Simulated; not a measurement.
Method: DFT PBE, scalar-relativistic, plane waves, PAW, and for the lanthanide a 4f-in-core norm-conserving potential. All cells share a 690 eV cutoff and Γ-centred k meshes spaced at most about 0.3 Å⁻¹ (about 0.25 or finer for metals, 2π included). No spin polarisation in the final relaxations.

These are static total energies at zero pressure. All come from trial cells, and lower structures may exist.

**Question.** Which of these relaxed structures of Tm₂Ta is the lowest in energy?
A.

```xyz
6
Lattice="0.0000 4.1724 4.1724 4.1724 0.0000 4.1724 4.1724 4.1724 0.0000" Properties=species:S:1:pos:R:3 pbc="T T T"
Tm    1.0431    1.0431    1.0431
Tm    1.0431    3.1293    3.1293
Tm    3.1293    3.1293    1.0431
Tm    3.1293    1.0431    3.1293
Ta    4.1724    4.1724    4.1724
Ta    6.2587    6.2587    6.2587
```

B.

```xyz
3
Lattice="0.0000 3.4938 3.4938 3.4938 0.0000 3.4938 3.4938 3.4938 0.0000" Properties=species:S:1:pos:R:3 pbc="T T T"
Tm    0.0000    0.0000    0.0000
Tm    1.7469    1.7469    1.7469
Ta    5.2407    5.2407    5.2407
```

C.

```xyz
3
Lattice="1.6335 0.9431 8.0525 -1.6335 0.9431 8.0525 0.0000 -1.8862 8.0525" Properties=species:S:1:pos:R:3 pbc="T T T"
Tm    0.0000    0.0000    5.5729
Tm    0.0000    0.0000   18.5847
Ta    0.0000    0.0000    0.0000
```

**Answer.** C. It has space group R-3m (No. 166); the next, A, with the cubic Laves (C15) type, space group Fd-3m (No. 227), lies 0.61 eV/atom higher. Counting all near atoms (those within 1.25 times the shortest distance at each site; a plus sign parts nearer from farther groups), the lowest has Tm 9+3, Ta 12 and the next has Tm 6+6, Ta 16. Even the lowest lies +0.31 eV/atom against the elements.

These runs have no spin–orbit coupling, which can matter for Ta. A magnetic state wasn't ruled out in cells without spin, among them F-43m. Cells relaxed within their symmetry can be saddle points. Some structure types and database cells were kept out of the candidates from the start, so a known form may be missing.

The lanthanide is trivalent by construction, without f bands, f moments or other valences. The reference runs of the other elements, and any phases without the lanthanide, used 420 eV, which shifts energies against them by under 10 meV/atom. The lanthanide's reference is the lowest of its hcp, dhcp and fcc cells.

Cost: 3 of the runs behind this (PBE cell relaxation; inputs of 3 to 6 atoms) took 1.8 to 6.9 min of wall time each, on one thread of Arm Neoverse V1. Launch command: `dft run input.yaml --threads 1 --pin off --max-ram 2560MiB --backend cpu --events-out ev --progress --plain --runs-dir out`. The hosts were shared, so the times are rough. The program was a development build.
